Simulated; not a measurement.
Input

```yaml
crystal:
  lattice:
    - [-1.9355653596, 1.9399456625, 1.2028540688]
    - [1.9399456625, -1.9355653596, 1.2028540688]
    - [2.6607770099, 2.6607770099, -1.1948315361]
  atoms:
    - { symbol: Fe, position: [0.0002327057, 0.9997672943, 1.0], spin: 2.5 }
    - { symbol: Fe, position: [0.7497672943, 0.2502327057, 0.5], spin: -2.5 }
hamiltonian:
  xc: r2scan
  pseudopotentials:
    kind: paw
    paw:
      Fe: "pseudopotentials/Fe.paw"
basis:
  ecutwfc: 500
  fft_grid_basis: typed
kpoints:
  mp_grid: { grid: [24, 24, 14], shift: [0, 0, 0] }
magnetization:
  spin_polarized: true
scf:
  occupations: { method: fermi_dirac, width: 0.05 }
```

Terminal output

```
Engine: dft, x86_64-unknown-linux-gnu
Pseudopotentials: kind: paw
Pseudopotential: Fe, paw, valence charge 16, recommended cutoff 500 eV (meta_gga) 
Functional definition: r2SCAN
  parameter k0 = 0.174
  parameter k1 = 0.065
  parameter a1 = 4.9479
  exchange = r2scan_x(k0 = k0, k1 = k1, a1 = a1)
  correlation = r2scan_c
Crystal: 2 atoms, lattice volume = 24.828 Å³
Basis set: ecut = 500 eV, 645 PW (Γ), exchange–correlation on 96×96×120 points (64 copies of the dense FFT grid, shifted against one another)
Bands: 23, of which v1, the nominal top of the filled ones, is band 16 counted from 1 (15 counted from 0)
Symmetry: 2 space group operations
Space group: C2 (ITA 5), of the structure as read, at distance tolerance 2.9e-5 Å
Magnetic group: BNS 15.88 (UNI 95), of the structure as read, at distance tolerance 2.9e-5 Å
k-points: 2114 of 8064 (time reversal used)
Non-local potential: Fe, projectors of the file, l = 0: 3, l = 1: 2, l = 2: 3, l = 3: 1
PAW form: soft (Blöchl's): semilocal exchange-correlation on the pseudo side does not see the compensation charge
PAW frozen core: Fe, regenerated for the run's functional (the file was generated under x = pbe(κ = 0.804, μ = 0.2195149727645171), c = pbe(β = 0.06672455060314922))
PAW one-centre angular grid: Fe, 590 points (default); XC on 160 Gauss nodes
Initial density: superposition of atomic densities (chi_scale 0.1, normalization cell)
Starting moments: Σ|m| = 5 μB on 2 of 2 sites
Starting magnetic order: antiferromagnet; an inversion exchanges its spin sublattices: spin-degenerate at every k-point
Initial wavefunctions: pseudopotential atomic-orbital guess
Functional: x = r2scan, c = r2scan; τ floored in thin density (d = 2e-4 eV/Å³)
SCF iter   1: F=—  HF=-8969.770391 eV  |F-HF|=—  |Δ(HF+E_count)|=         —  Δρ=6.13e-2 (↑6.13e-2 ↓6.13e-2)  dr2=1.68e0  dr2_τ=1.14e-2  dr2_m=2.70e-1  M=0.000 μB ∫|m|=5.115 μB  β_m=0.30  ethr=3.10e-3  ⟨swp⟩=5.3  Hψ=382957  notcnv=0  defer=317
Mixer restart at iter 1: flushing history
SCF iter   2: F=—  HF=-8969.397982 eV  |F-HF|=—  |Δ(HF+E_count)|=   3.72e-1  Δρ=3.76e-2 (↑3.76e-2 ↓3.76e-2)  dr2=1.88e-1  dr2_τ=1.41e-2  dr2_m=2.56e-1  M=-0.000 μB ∫|m|=5.225 μB  β_m=0.30  ethr=3.10e-3  ⟨swp⟩=3.2  Hψ=189247  notcnv=0  defer=3386  κ⁻¹=1.0e0(r=1)
SCF iter   3: F=—  HF=-8969.866886 eV  |F-HF|=—  |Δ(HF+E_count)|=         —  Δρ=4.75e-2 (↑4.75e-2 ↓4.75e-2)  dr2=1.57e-1  dr2_τ=8.37e-3  dr2_m=4.54e-1  M=0.000 μB ∫|m|=5.641 μB  β_m=1.00  ethr=5.87e-4  ⟨swp⟩=2.9  Hψ=154230  notcnv=0  defer=3366
Mixer restart at iter 3: flushing history
SCF iter   4: F=—  HF=-8970.576564 eV  |F-HF|=—  |Δ(HF+E_count)|=   7.10e-1  Δρ=4.72e-2 (↑4.72e-2 ↓4.72e-2)  dr2=1.47e0  dr2_τ=2.28e-3  dr2_m=7.08e-3  M=0.000 μB ∫|m|=5.604 μB  β_m=0.30  ethr=1.56e-4  ⟨swp⟩=3.1  Hψ=217114  notcnv=0  defer=3366
SCF iter   5: F=—  HF=-8970.300155 eV  |F-HF|=—  |Δ(HF+E_count)|=   2.76e-1  Δρ=8.45e-3 (↑8.45e-3 ↓8.45e-3)  dr2=6.09e-3  dr2_τ=5.07e-3  dr2_m=1.35e-2  M=0.000 μB ∫|m|=5.504 μB  β_m=0.30  ethr=1.56e-4  ⟨swp⟩=3.2  Hψ=248647  notcnv=0  defer=3496  κ⁻¹=1.0e0(r=1)
SCF iter   6: F=—  HF=-8970.320039 eV  |F-HF|=—  |Δ(HF+E_count)|=   1.99e-2  Δρ=6.70e-3 (↑6.70e-3 ↓6.70e-3)  dr2=9.13e-3  dr2_τ=1.77e-4  dr2_m=7.89e-3  M=0.000 μB ∫|m|=5.490 μB  β_m=0.30  ethr=1.90e-5  ⟨swp⟩=2.0  Hψ=186294  notcnv=0  defer=3560  κ⁻¹=2.8e-3(r=2)
SCF iter   7: F=—  HF=-8970.336215 eV  |F-HF|=—  |Δ(HF+E_count)|=   1.62e-2  Δρ=4.67e-3 (↑4.66e-3 ↓4.67e-3)  dr2=1.23e-3  dr2_τ=7.89e-5  dr2_m=4.54e-3  M=-0.000 μB ∫|m|=5.459 μB  β_m=0.30  ethr=1.90e-5  ⟨swp⟩=2.0  Hψ=154001  notcnv=0  defer=3560  κ⁻¹=7.4e-4(r=3)
SCF iter   8: F=—  HF=-8970.342927 eV  |F-HF|=—  |Δ(HF+E_count)|=   6.71e-3  Δρ=1.49e-3 (↑1.49e-3 ↓1.47e-3)  dr2=7.93e-4  dr2_τ=1.13e-5  dr2_m=2.79e-4  M=0.000 μB ∫|m|=5.409 μB  β_m=0.30  ethr=3.85e-6  ⟨swp⟩=2.0  Hψ=189021  notcnv=0  defer=3560  κ⁻¹=1.7e-5(r=4)
SCF iter   9: F=—  HF=-8970.343387 eV  |F-HF|=—  |Δ(HF+E_count)|=   4.60e-4  Δρ=5.67e-4 (↑4.46e-4 ↓5.67e-4)  dr2=3.66e-5  dr2_τ=1.34e-6  dr2_m=4.22e-5  M=-0.000 μB ∫|m|=5.406 μB  β_m=0.30  ethr=2.48e-6  ⟨swp⟩=2.4  Hψ=131146  notcnv=0  defer=3560  κ⁻¹=4.4e-6(r=5)
SCF iter  10: F=—  HF=-8970.343457 eV  |F-HF|=—  |Δ(HF+E_count)|=   7.04e-5  Δρ=3.42e-4 (↑3.42e-4 ↓3.09e-4)  dr2=1.04e-5  dr2_τ=4.47e-7  dr2_m=1.53e-5  M=0.000 μB ∫|m|=5.404 μB  β_m=0.30  ethr=1.14e-7  ⟨swp⟩=2.4  Hψ=158565  notcnv=0  defer=3560  κ⁻¹=1.8e-6(r=6)
SCF iter  11: F=—  HF=-8970.343497 eV  |F-HF|=—  |Δ(HF+E_count)|=   3.94e-5  Δρ=2.56e-4 (↑2.53e-4 ↓2.56e-4)  dr2=6.61e-6  dr2_τ=2.22e-7  dr2_m=8.41e-6  M=0.000 μB ∫|m|=5.402 μB  β_m=0.30  ethr=3.25e-8  ⟨swp⟩=2.3  Hψ=157344  notcnv=0  defer=3560  κ⁻¹=3.5e-7(r=7)
SCF iter  12: F=—  HF=-8970.343567 eV  |F-HF|=—  |Δ(HF+E_count)|=   6.99e-5  Δρ=1.10e-4 (↑1.10e-4 ↓1.07e-4)  dr2=8.46e-7  dr2_τ=7.90e-8  dr2_m=1.58e-6  M=-0.000 μB ∫|m|=5.398 μB  β_m=0.30  ethr=2.07e-8  ⟨swp⟩=2.0  Hψ=168158  notcnv=0  defer=3560  κ⁻¹=4.6e-8(r=8)
Error: SIGTERM received: cancelled by the caller after 12 completed SCF iterations
```

The calculation hadn't finished when its time ran out.

Run time: the run behind this (2 atoms in its input) was stopped at its time limit after 15 min of wall time on one thread of Intel Xeon Platinum 8259CL (Skylake/Cascade Lake). The command was `dft run input.yaml --threads 1 --pin off --max-ram 3584MiB --backend cpu --events-out ev --progress --plain --runs-dir out`. The host was shared, and the program was a development build.
